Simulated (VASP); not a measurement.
Sc3CdN: single point with r2SCAN

Crystal: Sc3CdN.

```xyz
5
Lattice="4.3144 -0.0018 -0.0104 -0.0018 4.4694 0.0626 -0.0104 0.0626 4.4967" Properties=species:S:1:pos:R:3 pbc="T T T"
Cd    4.2965    4.4063    0.0604
N     2.0675    2.1599    2.3516
Sc    2.1454    2.1388    0.0506
Sc    4.2890    2.2373    2.2709
Sc    2.2687    4.4237    2.4626
```

The cell was built by a generator and needn't be a form met in nature.

```
Program             : VASP 6.6.1
Task                : single point
Functional          : r2SCAN
Potentials or basis : VASP PAW PBE potentials, release 64 (Cd, N, Sc_sv)
Cutoff              : 520 eV
k mesh              : 4 × 4 × 4, shifted
Occupations         : fermi-dirac, width 0.1 eV
Spin                : no spin polarisation
```

```yaml
Pressure: 3.7 GPa
Largest_force: 1.369 eV/Å
Band_gap_on_the_k_mesh: 0.24 eV, indirect (least direct gap 0.25 eV)
```

Forces in eV/Å, atoms in the order of the input:
```
Cd   0.191 -0.080  0.397
N    1.085  0.293 -0.227
Sc  -0.273 -0.010  0.519
Sc   0.100 -0.310  0.115
Sc  -1.104  0.107 -0.803
```

Stress tensor (GPa, compression positive):
```
 7.99 -0.20  0.85
-0.20  1.80 -2.33
 0.85 -2.33  1.32
```

Levels at points of the mesh, in eV from the valence-band top:
```csv
k point,band 21,band 22,band 23,band 24,band 25,band 26,band 27,band 28,band 29,band 30
"(0.12, 0.00, 0.12)",-3.21,-3.06,-0.30,-0.07,-0.01,0.24,0.31,2.10,2.31,2.60
```

Run time: 3.5 min on 1 thread of Intel(R) Xeon(R) Platinum 8488C (Sapphire Rapids), with other jobs on the host, peak memory 0.25 GiB.

Caveat: the PAW data sets were made with another functional, which shifts forces and pressure a little. r2SCAN opens gaps a little over a GGA but as a rule still falls short of measured ones.
